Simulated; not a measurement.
The elements of this relaxed trial crystal are hidden behind letters.

```
lattice vectors (Å)
   1.5962    0.9216    6.3021
  -1.5962    0.9216    6.3021
   0.0000   -1.8432    6.3021
fractional positions
X 0.9091 0.9091 0.9091
X 0.0909 0.0909 0.0909
Z 0.6664 0.6664 0.6664
Z 0.3336 0.3336 0.3336
```

All numbers below come from an electronic-structure code, DFT PBE, scalar-relativistic, plane waves, PAW. The final run on the 4-atom cell used 420 eV, a Γ-centred 12×12×12 mesh, 0.10 eV smearing and no spin polarisation.

- Space group: R-3m (No. 166)
- Conventional cell: a = 3.192 Å, c = 18.906 Å
- Volume per atom: 13.91 Å³
- Density: 6.09 g/cm³
- Formation energy: −0.73 eV/atom
- Gap on the 12×12×12 mesh of the 4-atom cell: 0 eV (a metal)

Energies are uncorrected and count from the elements' standard states at the same level.

Question: X is a d-block element of period 5 and Z is a p-block element of period 2. Which elements are they?

Answer: X = Zr, Z = B, so the formula is ZrB. Density times volume gives a mean mass of 6.09 × 13.91/1.6605 = 51.0 u per atom, and this set has 51.0 u. Among the elements that the hints allow, noble gases aside, only these give it. Around Zr lie 6 B at 2.52 Å and 6 Zr at 3.19 Å; B is surrounded by 3 B at 1.84 Å and 6 Zr at 2.52 Å.

A later test with randomly moved atoms came back to the same energy, though modes that don't fit the test's cell weren't probed.

Wall time of the runs with 4 atoms in the input, where recorded: PBE single point, 5.5 s; PBE cell relaxation (2 runs), 18 to 51 s each. They ran on one thread of Arm Neoverse V2. Launch command: `dft run input.yaml --threads 1 --pin off --max-ram 2560MiB --backend cpu --events-out ev --progress --plain --runs-dir out`. This isn't a like-for-like benchmark. The hosts were shared with other jobs. The program was a development build.
